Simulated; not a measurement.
## Ta3N5 at a changed volume — coordination and ¹⁸¹Ta quadrupole coupling

Cell: a measured structure from the Crystallography Open Database (COD), relaxed with PBE at fixed cell and then changed (volume scaled by 0.98, ions relaxed).

```cif
data_structure
_symmetry_space_group_name_H-M 'P 1'
_symmetry_Int_Tables_number 1
_cell_length_a 5.4265
_cell_length_b 5.4265
_cell_length_c 10.1935
_cell_angle_alpha 90.000
_cell_angle_beta 90.000
_cell_angle_gamma 138.330
_cell_volume 199.56
loop_
_atom_site_label
_atom_site_type_symbol
_atom_site_fract_x
_atom_site_fract_y
_atom_site_fract_z
_atom_site_occupancy
Ta1 Ta 0.80118 0.19882 0.75000 1
Ta2 Ta 0.19882 0.80118 0.25000 1
Ta3 Ta 0.86624 0.13376 0.05966 1
Ta4 Ta 0.13376 0.86624 0.55966 1
Ta5 Ta 0.13376 0.86624 0.94034 1
Ta6 Ta 0.86624 0.13376 0.44034 1
N7 N 0.23568 0.76432 0.75000 1
N8 N 0.76432 0.23568 0.25000 1
N9 N 0.95303 0.04697 0.62070 1
N10 N 0.04697 0.95303 0.12070 1
N11 N 0.04697 0.95303 0.37930 1
N12 N 0.95303 0.04697 0.87930 1
N13 N 0.69012 0.30988 0.57294 1
N14 N 0.30988 0.69012 0.07294 1
N15 N 0.30988 0.69012 0.42706 1
N16 N 0.69012 0.30988 0.92706 1
```

Atom numbers follow the list; atoms alike are taken as one site, whose name carries the number of the first.

All values are calculated (DFT, PBE, plane waves and PAW, scalar-relativistic, 420 eV cutoff, Γ-centred 8×8×3 k-points, Fermi–Dirac smearing 0.02 eV), not measured.

Q(¹⁸¹Ta) = 3170 mb.

Q: Rank these Ta sites by |C_Q|, smallest first.
A. Ta3: 6 N at 1.94–2.24 Å
B. Ta1: 6 N at 2.03–2.13 Å

A: B (726 MHz, η = 0.03), A (815 MHz, η = 0.68).

Like point charges on the first shell alone (each adding as 1/d³) would put Ta1 above Ta3: the covalent part of each bond and the atoms beyond the first shell count as well.

Without spin–orbit coupling the gradients at and beside Ta can be off by some per cent, at some sites by more. With these PAW files V_zz is typically within 2 to 3 % of all-electron values, but misses above 10 % occur on Ta. At this changed cell the PBE pressure is 11 GPa.

Run time: the run behind this (16 atoms in its input) took 38 s of wall time on 4 threads of Arm Neoverse V2, with a peak memory of 1 GiB. The command was `dft run input.yaml --threads 4 --pin off --max-ram 8192MiB --backend cpu --events-out ev --progress --plain --runs-dir out`. The host was shared with other jobs. The program was a development build.
